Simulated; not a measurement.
LuSb built on the zincblende prototype, relaxed with r2SCAN. It is cubic, F-43m (No. 216); a = 6.804 Å in the conventional setting, 39.37 Å³ an atom. Lu is surrounded by 4 Sb at 2.95 Å; Sb is surrounded by 4 Lu at 2.95 Å.

The axes x, y and z are those of this cell:
```xyz
2
Lattice="0.0000 3.4020 3.4020 3.4020 0.0000 3.4020 3.4020 3.4020 0.0000" Properties=species:S:1:pos:R:3 pbc="T T T"
Lu    0.0000    0.0000    0.0000
Sb    1.7010    1.7010    1.7010
```

Unstrained: With PBE the gap is 1.550 eV and direct, at X. With r2SCAN the gap is 1.852 eV and direct, at X. With HSE06 the gap is 2.214 eV and direct, at X. Meshes: PBE 6×6×6, r2SCAN 6×6×6, HSE06 4×4×4. Strains are changes of length per length, and xy shears are angles. After each strain the atoms were relaxed again with r2SCAN within the symmetry that the strain leaves, so tilts or polar shifts that break it weren't tested; points keep the names that they have in the unstrained zone. No spin polarisation and no zero-point or thermal motion; the cell was built from a prototype and may be hypothetical.

Question: Apply xy shear, engineering strain (angle) -4.2 %. How far does the gap move, against the unstrained cell?

Answer: PBE: the gap goes from 1.550 to 1.396 eV (-0.154 eV). r2SCAN: the gap goes from 1.852 to 1.691 eV (-0.161 eV). HSE06: the gap goes from 2.214 to 2.042 eV (-0.172 eV). The r2SCAN energy rises by 2.2 meV an atom.

Question: Estimate what uniaxial +5.25 % along z, other directions held does to the gap.

Answer: PBE: the gap goes from 1.550 to 1.428 eV (-0.122 eV). r2SCAN: the gap goes from 1.852 to 1.722 eV (-0.130 eV). HSE06: the gap goes from 2.214 to 2.082 eV (-0.132 eV). The r2SCAN energy rises by 16.5 meV an atom.

Question: One strain changed the r2SCAN stress by xx +0.89, yy +0.89, zz +0.89, xy -0.44, xz -0.44, yz -0.44 GPa (compression positive) and the gap by -0.170 eV (PBE), -0.175 eV (r2SCAN), -0.191 eV (HSE06). Which kind of strain was it, and roughly how large?

Answer: Epitaxial -2.76 % in the plane normal to [111], free normal strain +3.31 %. The pattern of the stress gives the kind; the size needs the stiffness, so it is an estimate.

Spin-orbit coupling is left out, which matters wherever the heavy atoms make up the band edges.

The meshes of the hybrids are coarse, so their gaps aren't converged to the digits shown.

Wall time of the runs with 2 atoms in the input: PBE single point (4 runs), 3.2 to 6 s each; r2SCAN single point (4 runs), 8.6 to 13 s each; HSE06 single point (4 runs), 56 to 77 s each. They ran on 2 to 4 threads (processor not recorded). Each time covers all that its run computed. The program was a development build.
